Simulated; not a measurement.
Polymorphs of Pr3F

Computed with DFT PBE, scalar-relativistic, plane waves, PAW, and for the lanthanide a 4f-in-core norm-conserving potential. Settings: cutoff 660 eV, Γ-centred meshes spaced at most about 0.3 Å⁻¹, and about 0.25 Å⁻¹ or finer for metals (2π included), Gaussian smearing. No spin polarisation.

Energies over the elements count from the elements' standard structures at the same level (F₂ as a molecule), with no fitted energy shifts.

All energies are static (0 K, no zero-point motion). The comparison covers the computed candidates alone.

Invented guesses were relaxed alike, and ends that match in structure were merged. ΔE counts from the first row. Coordination counts Pr atoms around F (those within 1.25 times the shortest such distance or 1.15 times the sum of covalent radii, 1.27 where that leaves under three; a plus sign parts nearer from farther groups; the shortest distance is added where it exceeds 1.18 times the sum of covalent radii). The ends were matched against large subsets of the Crystallography Open Database and the Materials Project, so a missing match doesn't prove that a structure is unreported.

| # | reached from | type and space group | atoms | Å³/atom | coordination | ΔE (meV/atom) | gap on mesh (eV) | in databases |
| --- | --- | --- | --- | --- | --- | --- | --- | --- |
| 1 | LuMg3 type (P6_3/mmc) | P6_3/mmc (No. 194) | 8 | 30.7 | F 6 | 0 | 0.00 | no match |
| 2 | Nb3Sb type (Pm-3n) | Pm-3n (No. 223) | 8 | 30.1 | F 12 from 3.5 Å | 336 | 0.00 | no match |
| 3 | YIn3 type (Pm-3m) | Pm-3m (No. 221) | 4 | 29.0 | F 12 from 3.4 Å | 404 | 0.00 | no match |
| 4 | random cell | P4/mmm (No. 123) | 4 | 31.1 | F 8 from 3.5 Å | 471 | 0.00 | no match |
| 5 | BiPd3 type (Fm-3m) | BiF3 (D0_3), Fm-3m (No. 225) | 4 | 29.6 | F 8+6 from 3.4 Å | 521 | 0.00 | no match |

The lowest: Space group P6_3/mmc (No. 194), hexagonal, a = 9.003 Å, c = 3.500 Å. Pr is surrounded by 2 F at 2.76 Å and 8 Pr at 3.50–3.69 Å; F has 6 Pr at 2.76 Å and 2 F at 3.50 Å. Its energy over the elements is −0.69 eV/atom. A negative formation energy is needed for stability but isn't enough: competing phases decide. An observed structure of this formula, if there is one, may be missing.

```
Pr F
1.0
     9.00263    0.00000    0.00000
    -4.50132    7.79651    0.00000
     0.00000    0.00000    3.49979
Pr F
6 2
Direct
  0.19666 0.39332 0.25000
  0.19666 0.80334 0.25000
  0.60669 0.80334 0.25000
  0.39332 0.19666 0.75000
  0.80334 0.19666 0.75000
  0.80334 0.60669 0.75000
  0.66667 0.33333 0.25000
  0.33333 0.66667 0.75000
```

The second: Space group Pm-3n (No. 223), cubic, a = 6.222 Å. Pr has 2 Pr at 3.11 Å, 4 F at 3.48 Å and 8 Pr at 3.81 Å; around F lie 12 Pr at 3.48 Å. Counting Pr atoms around F, the first has F 6 and the second has F 12 from 3.5 Å. Cells relaxed within their symmetry can be saddle points. Some candidate types were left out of the draw beforehand, so a known form may be missing.

The lanthanide is trivalent by construction, without f bands, f moments or other valences. The reference runs of the other elements, and any phases without the lanthanide, used 420 eV, which shifts energies against them by under 10 meV/atom. The lanthanide's reference is the lowest of its hcp, dhcp and fcc cells.
